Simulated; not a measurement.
A relaxed cell of Si₄Ni₃Pt is given with its symmetry left out. The cell was found from a structure generator's guess, not taken from experiment.

Level of theory: DFT PBE, scalar-relativistic, plane waves, PAW. Cutoff 420 eV, Γ-centred mesh, Gaussian smearing, no spin polarisation.

```cif
data_structure
_symmetry_space_group_name_H-M 'P 1'
_symmetry_Int_Tables_number 1
_cell_length_a 3.3603
_cell_length_b 6.1886
_cell_length_c 4.8194
_cell_angle_alpha 90.000
_cell_angle_beta 90.000
_cell_angle_gamma 90.000
_cell_volume 100.22
loop_
_atom_site_label
_atom_site_type_symbol
_atom_site_fract_x
_atom_site_fract_y
_atom_site_fract_z
_atom_site_occupancy
Si1 Si 0.50000 0.23362 0.15385 1
Si2 Si 0.50000 0.76638 0.15385 1
Si3 Si 0.00000 0.00000 0.84168 1
Si4 Si 0.00000 0.50000 0.83659 1
Ni1 Ni 0.50000 0.23770 0.66684 1
Ni2 Ni 0.50000 0.76230 0.66684 1
Ni3 Ni 0.00000 0.00000 0.34023 1
Pt1 Pt 0.00000 0.50000 0.34014 1
```

The zero of energy is the elements' standard structures at the same level; no fitted shifts are applied.

(1) Find its symmetry and describe it.

(2) What is its formation energy per atom?

(3) Is it a metal?

Answers

(1) Pmm2 (No. 25). Conventional cell: a = 3.360 Å, b = 6.189 Å, c = 4.819 Å. Si on a site of symmetry m has 4 Ni at 2.35–2.47 Å, 2 Pt at 2.52 Å and 5 Si at 2.68–2.89 Å; around Si on a site of symmetry mm2 lie 6 Ni at 2.39–2.42 Å and 4 Si at 2.68 Å; Ni on a site of symmetry m has 6 Si at 2.35–2.48 Å, 2 Ni at 2.73 Å and 2 Pt at 2.82 Å; around Pt lie 6 Si at 2.39–2.52 Å and 4 Ni at 2.82 Å; 2 more sites not described.

(2) −0.46 eV/atom. A negative formation energy is needed for stability but isn't enough: competing phases decide.

(3) Yes, bands cross the Fermi level on the 12×6×8 mesh.

The last run used a 12×6×8 mesh (in the run's order of axes) for its 8-atom cell and Gaussian smearing of 0.10 eV. These runs have no spin–orbit coupling, which can matter for Pt. Trial moments died out on the coarse mesh, so the last step has no spin; another magnetic start might hold. A later test with randomly moved atoms came back to the same energy, though modes that don't fit the test's cell weren't probed.

Wall times with 8 atoms in the input, where recorded: PBE single point, 29 s; PBE cell relaxation (2 runs), 2.2 to 2.8 min each. They ran on 4 threads of Arm Neoverse V1. Launch command: `dft run input.yaml --threads 4 --pin off --max-ram 8192MiB --backend cpu --events-out ev --progress --plain --runs-dir out`. The times give a sense of scale, and aren't a controlled comparison. The hosts were shared, and the program was a development build.
